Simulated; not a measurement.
Method: DFT PBE+D3(BJ), scalar-relativistic, plane waves, PAW. Cutoff 420 eV, Γ-centred 24×24×24 mesh (2-atom cell), Gaussian smearing of 0.10 eV, collinear spin.

Formation energies are uncorrected and count from the elements' standard states at the same level.

Q: Find a candidate trigonal metal that holds Ni and 1 more element, with a formation energy near −0.37 eV/atom, about 11 Å³ per atom and a net moment near 0.5 μB per atom, in a cell of 2 atoms.

A: NiO, space group R3m (No. 160). Around Ni lie 3 O at 1.86 Å; O is surrounded by 3 Ni at 1.86 Å.

Space group R3m:H (No. 160). a = 3.027 Å, b = 3.027 Å, c = 8.153 Å, α = 90.00°, β = 90.00°, γ = 120.00°
```csv
atom,site,symmetry,x,y,z
Ni,3a,3m,0.3333,0.6667,0.2534
O,3a,3m,0.6667,0.3333,0.3327
```

| Quantity | Value |
| --- | --- |
| Volume per atom | 10.8 Å³ |
| Density | 5.8 g/cm³ |
| Energy over the elements | −0.37 eV/atom |
| Gap on the 24×24×24 mesh of the 2-atom cell | 0 eV (a metal) |
| Net moment per atom | 0.48 μB |
| Moment by site | Ni 0.7; O 0.1 μB |

The cell was found from a structure generator's guess, not taken from experiment. Other answers may fit too; this one was computed.

In such compounds of Ni a zero gap at this level may well be an artefact, since no Hubbard U is applied. Another magnetic order may lie lower. Symmetry constrained the relaxation, so the result can be a saddle point. Site moments count only spheres around the atoms; the net moment includes the space between them.

Wall times with 2 atoms in the input, where recorded: PBE+D3(BJ) single point, 14 s; PBE+D3(BJ) cell relaxation (2 runs), 3.2 to 30 min each. They ran on one thread of Intel Xeon at 2.5 GHz (Skylake/Cascade Lake). Launch command: `dft run input.yaml --threads 1 --pin off --max-ram 2560MiB --backend cpu --events-out ev --progress --plain --runs-dir out`. The times give a sense of scale, and aren't a controlled comparison. The hosts were shared, and the program was a development build.
